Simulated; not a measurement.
TiTe:

```xyz
2
Lattice="0.0000 3.0501 3.0501 3.0501 0.0000 3.0501 3.0501 3.0501 0.0000" Properties=species:S:1:pos:R:3 pbc="T T T"
Ti    3.0501    3.0501    3.0501
Te    0.0000    0.0000    0.0000
```

The cell comes from a database or a generator and needn't be the stable form of this composition.

* Program: an electronic-structure code
* Task: relaxation of cell and atoms
* Functional: PBE
* Potentials or basis: built-in PAW
* Cutoff: 420 eV (not typed: the program's choice for these potentials)
* k mesh: 8 × 8 × 8
* Occupations: fermi-dirac, width 0.05 eV
* Spin: no spin polarisation

At the start: volume 28.37 Å³/atom.

Where does the relaxation end?

It ends after 6 steps and the volume is 22.57 Å³/atom (-20.5 %); space group Fm-3m (No. 225, to 0.05 Å).

The path:
| step | energy change (eV) | largest force (eV/Å) | volume (Å³) |
| --- | --- | --- | --- |
| 1 | 0.0000 | 0.0000 | 56.75 |
| 2 | -0.4146 | 0.0000 | 48.85 |
| 3 | -0.4574 | 0.0000 | 43.17 |
| 4 | -0.4794 | 0.0000 | 45.42 |
| 5 | -0.4798 | 0.0000 | 45.14 |
| 6 | -0.4783 | 0.0000 | 45.14 |

Final structure:
```
Ti Te
1.0
     0.00000    2.82596    2.82596
     2.82596    0.00000    2.82596
     2.82596    2.82596    0.00000
Ti Te
1 1
Cartesian
  2.8260 2.8260 2.8260
  0.0000 0.0000 0.0000
```

Caveat: the volume moved by over 15 %; the plane-wave basis is chosen anew once the cell has moved, so the energies of steps on either side of that aren't comparable.

The PBE cell relaxation behind this (2 atoms in its input) took 6.3 s of wall time on 2 threads of Arm Neoverse V2, with a peak memory of 0.35 GiB. Launch command: `dft run input.yaml --threads 2 --pin off --max-ram 5632MiB --backend cpu --events-out ev --progress --plain --runs-dir out`. The host was shared, so the time is rough. The program was a development build.
